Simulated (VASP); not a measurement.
Here is a VASP 6.6.1 calculation.

File INCAR:

```
ALGO = Normal
EDIFF = 1E-6
ENCUT = 520
GGA = PE
ISIF = 2
ISMEAR = 1
KPAR = 2
LASPH = T
LCHARG = T
LREAL = F
LVHAR = T
LWAVE = F
NBANDS = 46
NELM = 80
PREC = Accurate
SIGMA = 0.1
```

KPOINTS

```
k-points
0
Gamma
  20 20 7
```

The input POSCAR:

```
Rh                                      
1.0
    2.7076391100      0.0000000000      0.0000000000
   -1.3538195600      2.3448842800      0.0000000000
    0.0000000000      0.0000000000     11.0596074820
  Rh            
     5
Direct
     0.0000000000000000    0.0000000000000000    0.0006885372265269
     0.3333330000000032    0.6666669999999968    0.2003567114500455
     0.6666669999999968    0.3333330000000032    0.4000001499999968
     0.0000000000000000    0.0000000000000000    0.5996435785499544
     0.3333330000000032    0.6666669999999968    0.7993117527734730
```

Potentials or basis: VASP PAW PBE potentials, release 64 (Rh_pv).

Launch:

```sh
$ cat potpaw_PBE.64/Rh_pv/POTCAR > POTCAR
$ mpirun -np 2 vasp_std > vasp.out
```

Predict the pressure.

0.4 GPa.

What does it give for the band gap on the k mesh?

None (metal or under the smearing width).

Forces in eV/Å, atoms in the order of the input:
```
Rh   0.000  0.000  0.003
Rh   0.000  0.000  0.000
Rh   0.000  0.000  0.000
Rh   0.000  0.000  0.000
Rh   0.000  0.000 -0.003
```

The PBE single point behind this (5 atoms in its input) took 5.2 min of wall time on 2 MPI ranks of Intel Xeon Platinum 8488C (Sapphire Rapids). The host was shared with other jobs, which can slow a run.
